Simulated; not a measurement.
Level of theory: DFT PBE, scalar-relativistic, plane waves, PAW. All cells share a 420 eV cutoff and Γ-centred k meshes spaced about 0.3 Å⁻¹ or finer (0.25 for metals, 2π included). No spin polarisation.

Structures of Be2Cd4Te, relaxed with PBE:

A.

Space group P-6m2 (No. 187). a = 4.316 Å, b = 4.316 Å, c = 10.578 Å, α = 90.00°, β = 90.00°, γ = 120.00°
```
atom  site  symmetry       x       y       z
  Be    2i       3m. 0.6667  0.3333  0.5978
  Cd    2g       3m. 0.0000  0.0000  0.3590
  Cd    2i       3m. 0.6667  0.3333  0.8309
  Te    1a      -6m2  0.0000  0.0000  0.0000
```

B.

Space group I4/mmm (No. 139). a = 4.252 Å, b = 4.252 Å, c = 16.186 Å, α = 90.00°, β = 90.00°, γ = 90.00°
| atom | site | symmetry | x | y | z |
| --- | --- | --- | --- | --- | --- |
| Be | 4e | 4mm | 0.5000 | 0.5000 | 0.2450 |
| Cd | 8g | 2mm. | 0.5000 | 0.0000 | 0.3543 |
| Te | 2a | 4/mmm | 0.0000 | 0.0000 | 0.0000 |

C.

Space group I4/mmm (No. 139). a = 7.418 Å, b = 7.418 Å, c = 6.472 Å, α = 90.00°, β = 90.00°, γ = 90.00°
```json
{"atom": "Be", "site": "4e", "symmetry": "4mm", "x": "0.0000", "y": "0.0000", "z": "0.8492"}
{"atom": "Cd", "site": "8i", "symmetry": "m2m.", "x": "0.6812", "y": "0.0000", "z": "0.0000"}
{"atom": "Te", "site": "2b", "symmetry": "4/mmm", "x": "0.0000", "y": "0.0000", "z": "0.5000"}
```

With PBE the energies per atom relative to A are: B −68 meV, C −10 meV.

Question: What do the differences become with r2SCAN (500 eV) at these PBE geometries?

Answer: Two of them come within 10 meV/atom on cells that aren't relaxed at this level, so their order isn't resolved.

```tsv
cell	group	coarse PBE screen (meV/atom, to 10)	PBE, fine mesh (meV/atom)	r2SCAN at the PBE cell (meV/atom)	r2SCAN pressure (GPa)	gap PBE (eV)	gap r2SCAN (eV)
A	P-6m2	0	0	0	-1.0	0.00	0.00
B	I4/mmm	-60	-68	-80	-1.2	0.00	0.00
C	I4/mmm	-10	-10	0	-0.9	0.00	0.00
```

Energies count from A, gaps are read on the mesh, and pressure is positive in compression.

Even the lowest cell shown lies +0.24 eV/atom against the elements' standard structures at this level. The k mesh leaves some 4 meV/atom of noise in the energy of each metallic cell. Spin–orbit coupling, which can matter for Te, is left out. The zero gap of I4/mmm at 25.4 Å³/atom may come from the functional, which often closes small gaps, or the cell may be a true semimetal. B has imaginary phonons (to 51i cm⁻¹ on its k mesh, which matters in a metal), so it may be a saddle point. Other cells relaxed within their symmetry can be saddle points.

Wall-clock times, where recorded: r2SCAN single point (3 runs, 7 atoms), 32 to 80 s each on one thread; PBE cell relaxation (3 runs, 7 atoms), 80 s to 4.2 min each on one thread; PBE phonon run, 13 min on 3 threads. They ran on Intel Xeon at 2.7 GHz. Launch command of the longest: `dft run input.yaml --threads 3 --pin off --max-ram 7680MiB --backend cpu --events-out ev --progress --plain --runs-dir out`. Each time covers all that its run computed. The hosts were shared, so the times are rough. The program was a development build.
